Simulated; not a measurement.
# GaF (P4/mmm): further runs, part 2 of 2

Earlier steps stand in the parts before.

## Step 4: Band structure, r2SCAN50

The input, input:

```
crystal:
  lattice:
    - [2.8876551, 0.0, 0.0]
    - [0.0, 2.8876551, 0.0]
    - [0.0, 0.0, 3.9161309]
  atoms:
    - { symbol: Ga, position: [0.0, 0.0, 0.0] }
    - { symbol: F, position: [0.5, 0.5, 0.5] }
hamiltonian:
  xc: r2scan50
  pseudopotentials: { kind: paw }
kpoints:
  mp_grid: { grid: [5, 5, 4] }
  band_path:
    path:
      - [[0.0, 0.0, 0.0], [0.0, 0.5, 0.0], [0.5, 0.5, 0.0], [0.0, 0.0, 0.0], [0.0, 0.0, 0.5], [0.0, 0.5, 0.5], [0.5, 0.5, 0.5], [0.0, 0.0, 0.5]]
      - [[0.0, 0.5, 0.0], [0.0, 0.5, 0.5]]
      - [[0.5, 0.5, 0.0], [0.5, 0.5, 0.5]]
    npoints: 4
scf:
  occupations: { method: fermi_dirac, width: 0.05 }
  n_extra_bands: 6
output:
  forces: true
  stress: true
  eigenvalues: true
  fatbands: false
  write_density: true
  write_potential: true
  elf: true
  volumetric_format: npy
```

Potentials or basis: built-in PAW.

Standard output:

```text
Warning: output.stress: scf.convergence.dr2_threshold = 1e-7 eV (the SCF's general default) is looser than the 2e-10 eV advised for a printed stress (1e-10 eV for each atom of the cell: 2). What an SCF threshold leaves in a stress goes as its square root, and in the free energy as the threshold itself, and one threshold admits the most on a small cell: of the crystals measured, under no hybrid functional and no lock of the moments, on runs that ended without the residual-converged pass, on stresses that held no estimate of that error, the worst erred by over 100 MPa in a component at 1e-7 eV an atom and by under 5 at 1e-10. Set scf.convergence.dr2_threshold to 2e-10 eV or tighter. The threshold is an SCF's pass mark: one that does not reach it within its budget of iterations ends unconverged, or closes short of it on a stop that the run arms, and scf.convergence.dr2_threshold's page says what that costs each kind of run
Warning: output.stress: scf.exx.energy_threshold = 1e-6 eV is looser than the 2e-8 eV advised for a stress under a hybrid functional (1e-8 eV for each atom of the cell: 2). Every SCF of the exchange loop can meet its threshold on dr2 while the loop round them stops early: no threshold on dr2 bounds what that leaves in the stress. Set scf.exx.energy_threshold to 2e-8 eV or tighter. The threshold is the loop's pass mark: a loop that does not reach it within its budget of cycles ends unconverged, and scf.exx.energy_threshold's page has the law
scf.n_extra_bands = 6 over 10 filled bands (N_el = 20.0): the run solves 16 bands
GPUs: using 1 of 1 available (devices: 1).
Engine: dft, x86_64-unknown-linux-gnu
Pseudopotentials: kind: paw
Pseudopotential: Ga, paw, valence charge 13, recommended cutoff 500 eV (meta_gga), Ga.paw
Pseudopotential: F, paw, valence charge 7, recommended cutoff 500 eV (meta_gga), F.paw
Functional definition: r2SCAN50
  parameter a = 0.5
  parameter k0 = 0.174
  parameter k1 = 0.065
  parameter a1 = 4.9479
  exchange = (1 - a)*r2scan_x(k0 = k0, k1 = k1, a1 = a1) + a*exact_x
  correlation = r2scan_c
device memory: the entry about to start is reckoned to put 0.6 GiB on a device that reports 50.8 GiB free (of which the cap on the GPU budget leaves the run 18.0 GiB)
GPU FFT provider: cuFFT
GPU libraries: cuBLAS 13.8.2, cuFFT 12.4.0, cuSOLVER 12.3.4
[... 94 lines left out ...]
  E_paw        = -2097.357267  (= ΣΔE_a)
  E_vpaw       = -342.274759  (= ΣTr[D̂ρ^β])
  E_aug_tail   = 0.000973  (compensation charges beyond the density's cutoff)
  E_vtau       = 3.906914  (kinetic-family band-sum trace: ∫τ·v_τ [+ j·A + Jᵃ·Aᵃ] dr)
  E_ewald      = -1714.290386
  E_core_change = -0.228165  (= ΣΔE_core)
  E_smearing   = -0.000000  (= −TS)
  E_closure    = 0.000001  (closes the sum)
  Σ components = -4596.124540   (vs F -4596.124540, Δ=0.00e0)
--- Forces (eV/Å), atoms counted from 1 ---
  atom   1  Ga     0.00000000    -0.00000000    -0.00000000
  atom   2  F      0.00000000    -0.00000000    -0.00000000
  max |Σ_I F_I| component: 6.15e-29 eV/Å
--- Stress (GPa, compression-positive) ---
       -0.579159      -0.000000       0.000000
       -0.000000      -0.579159      -0.000000
        0.000000      -0.000000     -17.393371
  P = ⅓ Tr σ = -6.1839 GPa (-61.839 kbar)
--- Band table (eV; the first three rows and the last of 18) ---
  k-point 0: bands = ["-23.6443", "-16.9633", "-16.8397", "-16.7003", "-16.7003", "-16.6670", "-4.6150", "-2.3327", "-0.7728", "-0.7728", "12.7065", "15.9481", "17.8380", "17.8380", "19.3600", "25.0121"]
  k-point 1: bands = ["-23.6216", "-16.9629", "-16.8345", "-16.7026", "-16.7026", "-16.6669", "-5.6740", "-0.7318", "-0.7318", "-0.5901", "10.1538", "17.6327", "17.6327", "18.9170", "19.8026", "25.8183"]
  k-point 2: bands = ["-23.5986", "-16.9625", "-16.8294", "-16.7049", "-16.7049", "-16.6668", "-6.3026", "-0.6893", "-0.6893", "1.0654", "8.1223", "17.4316", "17.4316", "20.4670", "22.8357", "24.0235"]
  k-point 17: bands = ["-23.2032", "-16.8480", "-16.7837", "-16.7795", "-16.6844", "-16.6093", "-2.1283", "-1.9883", "-1.9199", "2.7576", "8.2996", "10.3093", "12.1368", "17.3124", "20.5964", "21.2236"]
```

rho_z.tsv:

```text
# z_ang	rho[e/angstrom^3]
# format = dft-planar-average/11
# lattice	2.887655100	0.000000000	0.000000000
# lattice	0.000000000	2.887655100	0.000000000
# lattice	0.000000000	0.000000000	3.916130900
# sites	2
# site	31	0.000000000	0.000000000	0.000000000
# site	9	1.443827550	1.443827550	1.958065450
0.000000	2.108491e0
0.130538	1.801724e0
0.261075	1.164477e0
0.391613	6.386065e-1
0.522151	3.544665e-1
0.652688	2.238261e-1
[... 22 lines left out ...]
3.655056	1.164477e0
3.785593	1.801724e0
```

Run time: 27 s. Hardware: 1 × NVIDIA H100 80GB HBM3 with 2 threads of AMD EPYC 7R13 (Zen 3), shared host; peak memory 2 GiB.

Results:

```yaml
Free_energy: -4596.1245 eV
Pressure: -6.2 GPa
Band_gap_along_the_path: none (metal or under the smearing width)
```

Levels at the corners of the path, in eV from the Fermi level:
```csv
point,band 6,band 7,band 8,band 9,band 10,band 11,band 12,band 13,band 14,band 15
Γ,-21.51,-9.46,-7.18,-5.62,-5.62,7.86,11.10,12.99,12.99,14.52
X,-21.51,-8.94,-6.41,-5.38,-2.66,-0.05,7.89,15.14,15.38,16.79
M,-21.41,-7.31,-7.31,-6.11,-0.53,3.85,3.85,9.59,11.27,15.89
Γ,-21.51,-9.46,-7.18,-5.62,-5.62,7.86,11.10,12.99,12.99,14.52
Z,-21.51,-11.15,-5.53,-5.53,-3.78,3.28,12.59,12.59,15.62,17.99
R,-21.49,-7.79,-7.62,-5.36,-5.07,2.66,7.66,12.38,15.81,20.88
A,-21.41,-6.96,-6.96,-6.47,0.62,2.73,2.73,7.23,11.42,16.25
Z,-21.51,-11.15,-5.53,-5.53,-3.78,3.28,12.59,12.59,15.62,17.99
X,-21.51,-8.94,-6.41,-5.38,-2.66,-0.05,7.89,15.14,15.38,16.79
R,-21.49,-7.79,-7.62,-5.36,-5.07,2.66,7.66,12.38,15.81,20.88
M,-21.41,-7.31,-7.31,-6.11,-0.53,3.85,3.85,9.59,11.27,15.89
A,-21.41,-6.96,-6.96,-6.47,0.62,2.73,2.73,7.23,11.42,16.25
```

Caveat: the k mesh is coarse (spacing up to 0.44 Å⁻¹), so the values aren't converged, least of all with exact exchange; the PAW data sets come from PBE, with cores solved anew for the run's functional, which leaves a small shift of forces and pressure; the thresholds are loose for stress.

## Step 5: Band structure, HF

input, as its differences from that of step 4:

```diff
@@ -9,3 +9,3 @@
 hamiltonian:
-  xc: r2scan50
+  xc: hf
   pseudopotentials: { kind: paw }
@@ -27,5 +27 @@
   fatbands: false
-  write_density: true
-  write_potential: true
-  elf: true
-  volumetric_format: npy
```

Run time: 27 s. Hardware: 1 × NVIDIA H100 80GB HBM3 with 2 threads of AMD EPYC 7R13 (Zen 3), shared host; peak memory 1.8 GiB.

It converged, with:

```yaml
Free_energy: -4543.4892 eV
Pressure: 2.1 GPa
Band_gap_along_the_path: 1.01 eV, indirect (least direct gap 3.90 eV)
```

Stress tensor (GPa, compression positive):
```
  8.79   0.00   0.00
  0.00   8.79   0.00
  0.00   0.00 -11.23
```

Levels at the corners of the path, in eV from the valence-band top:
```
point  band 8  band 9  band 10  band 11  band 12  band 13
    Γ  -11.05   -9.57    -9.57     9.76    13.02    15.33
    X  -10.34   -9.32    -4.76     1.01     9.78    17.54
    M  -11.29  -10.02    -1.36     5.08     5.08    11.35
    Γ  -11.05   -9.57    -9.57     9.76    13.02    15.33
    Z   -9.49   -9.49    -6.77     4.89    14.84    14.84
    R  -11.32   -9.30    -6.94     3.71     9.50    14.38
    A  -11.02  -10.37     0.00     3.90     3.90     9.05
    Z   -9.49   -9.49    -6.77     4.89    14.84    14.84
    X  -10.34   -9.32    -4.76     1.01     9.78    17.54
    R  -11.32   -9.30    -6.94     3.71     9.50    14.38
    M  -11.29  -10.02    -1.36     5.08     5.08    11.35
    A  -11.02  -10.37     0.00     3.90     3.90     9.05
```

Caveat: the k mesh is coarse (spacing up to 0.44 Å⁻¹), so the values aren't converged, least of all with exact exchange; the PAW data sets come from PBE, with cores solved anew for the run's functional, which leaves a small shift of forces and pressure; the thresholds are loose for stress.

## Step 6: The runs side by side

| level | cutoff (eV) | pressure (GPa) |
| --- | --- | --- |
| r2SCAN0 | 500 | -6.6 |
| r2SCANh | 500 | -6.8 |
| r2SCAN50 | 500 | -6.2 |
| HF | 420 | 2.1 |

Alike in all rows: task band structure; potentials or basis built-in PAW; no spin polarisation; cell as given; k mesh 5 × 5 × 4; smearing fermi-dirac 0.05 eV; the mesh is coarse, so values aren't converged.

Caveats: all runs use coarse meshes; the PAW data sets come from PBE, with cores solved anew for the run's functional, which leaves a small shift of forces and pressure; the thresholds are loose for stress.

Absolute energies hang on the potentials; compare differences alone.
